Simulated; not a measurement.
# LaGa₂: relaxation

The command:

```bash
dft run input.yaml --threads 2 --pin off --max-ram 3584MiB --backend cpu --events-out ev --progress --plain --runs-dir out
```

Input:

```yaml
crystal:
  lattice:
    - [4.35594, 0.0, 0.0]
    - [-2.17797, 3.772356, 0.0]
    - [0.0, 0.0, 4.362046]
  atoms:
    - { symbol: Ga, position: [0.3333, 0.6667, 0.5] }
    - { symbol: Ga, position: [0.6666, 0.3333, 0.5] }
    - { symbol: La, position: [0.0, 0.0, 0.0] }
  symmetry: { tolerance: 0.0003 }
kpoints:
  mp_grid: { grid: [7, 7, 6], shift: [0, 0, 0] }
magnetization:
  spin_polarized: false
scf:
  occupations: { method: methfessel_paxton, width: 0.0905 }
  lower_state_search: "off"
hamiltonian:
  pseudopotentials: { kind: paw }
  xc: pbe
basis:
  ecutwfc: 420
  fft_grid_basis: typed
relax:
  max_steps: 60
  cell: { p_target: 0.0 }
output:
  forces: true
  stress: true
  eigenvalues: true
  bader: true
  populations: true
  elf: true
  write_potential: true
  volumetric_format: npy
  dos:
    e_range: [-12, 8]
    de: 0.05
    projected: { site_lists: { Ga: [Ga], La: [La] } }
  write_density: true
checkpoint:
  read: saved_state
```

Origin of the cell: a known structure type with other elements, at an estimated volume, so it need not be a known compound.

The saved state is a converged single point of the same cell.

Steps («new basis» is an SCF on plane waves selected anew at the same cell):

| step | ΔF (meV/atom) | max force component (eV/Å) | P (GPa) | volume (Å³) | SCF iterations | step was |
| --- | --- | --- | --- | --- | --- | --- |
| 1 | 0.0 | 0.000 | 0.41 | 71.68 | 5 | accepted |
| 2 | -3.3 | 0.000 | -0.40 | 72.91 | 6 | accepted |
| 3 | -3.5 | 0.000 | 0.03 | 72.44 | 4 | accepted |
| 4 | -3.6 | 0.000 | 0.03 | 72.44 | 7 | new basis |

Step 1, with forces in eV/Å:

```xyz
3
Lattice="4.356 0.000 0.000 -2.178 3.772 0.000 0.000 0.000 4.362" Properties=species:S:1:pos:R:3:forces:R:3 pbc="T T T" step=1
Ga    0.000    2.515    2.181    0.000    0.000    0.000
Ga    2.178    1.257    2.181    0.000    0.000    0.000
La    0.000    0.000    0.000    0.000    0.000    0.000
```

Step 2, with forces in eV/Å:

```xyz
3
Lattice="4.336 0.000 0.000 -2.168 3.755 0.000 0.000 0.000 4.477" Properties=species:S:1:pos:R:3:forces:R:3 pbc="T T T" step=2
Ga    0.000    2.503    2.239    0.000    0.000    0.000
Ga    2.168    1.252    2.239    0.000    0.000    0.000
La    0.000    0.000    0.000    0.000    0.000    0.000
```

Step 4, with forces in eV/Å:

```xyz
3
Lattice="4.327 0.000 0.000 -2.163 3.747 0.000 0.000 0.000 4.469" Properties=species:S:1:pos:R:3:forces:R:3 pbc="T T T" step=4
Ga    0.000    2.498    2.234    0.000    0.000    0.000
Ga    2.163    1.249    2.234    0.000    0.000    0.000
La    0.000    0.000    0.000    0.000    0.000    0.000
```

* Free energy lowered by: 3.6 meV/atom
* Volume change: 1.07 %
* Final pressure: 0.03 GPa
* Relaxation steps listed: 4
* Gap on the mesh: none (metal)

Caveats: no moments, though an odd count or open d shells may carry them; no spin-orbit coupling, though heavy elements are present; the relaxation held the start's symmetry, so the end may be a saddle point.

Time: 14 s on 2 threads of Arm Neoverse V2, on a shared host, peak memory 0.4 GiB, from a saved density.
